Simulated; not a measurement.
## How far is PAW off for Te2W?

```
W Te
1.0
     0.00000    3.32876    3.32876
     3.32876    0.00000    3.32876
     3.32876    3.32876    0.00000
W Te
1 2
Direct
  0.00000 0.00000 0.00000
  0.25000 0.25000 0.25000
  0.75000 0.75000 0.75000
```

Atoms are numbered in the order listed.

The cell was built from the fluorite type and relaxed in the same program, and has space group Fm-3m; it needn't be a known or the stable phase.

Spin–orbit coupling is left out, though it moves levels of the heavy atoms by tenths of an eV or more.

All numbers are computed: DFT, PBE, PAW with the program's default frozen-core files, scalar-relativistic; DFT, PBE, all-electron PAW with datasets made for the crystal, scalar-relativistic; DFT, PBE, all-electron LAPW, scalar-relativistic.

For PAW: a Γ-centred 9×9×9 k mesh, Fermi–Dirac smearing of 0.08 eV, cutoff 420 eV, no spin polarisation. The crystal-made all-electron datasets (AE datasets) take a cutoff of 420 eV at this cell. LAPW targets a basis error of 1 meV/atom. The runs share mesh, smearing and spin set-up. Plane-wave (PAW) pressures include the program's estimate of the Pulay term.

Stress and pressure are positive in compression.

Levels count from the Fermi level.

| quantity | PAW | AE datasets | LAPW |
| --- | --- | --- | --- |
| pressure (GPa) | -0.01 | 0.00 | 0.01 |
| highest filled level at Γ (eV) | -0.702 | -0.702 | -0.702 |
| lowest empty level at Γ (eV) | 0.008 | 0.008 | 0.008 |
| highest filled level at X (eV) | -0.036 | -0.036 | -0.036 |
| lowest empty level at X (eV) | 1.615 | 1.617 | 1.616 |

PAW's pressure differs from the LAPW value by -0.02 GPa.

Time and hardware: 3 timed runs behind this (inputs of 3 atoms) took 25 to 56 s of wall time each, on one thread of Intel Xeon Platinum 8375C (Ice Lake). Launch command: `dft run input.yaml --threads 1 --pin off --max-ram 3072MiB --backend cpu --events-out ev --progress --plain --runs-dir out`. The hosts were shared, and the program was a development build.
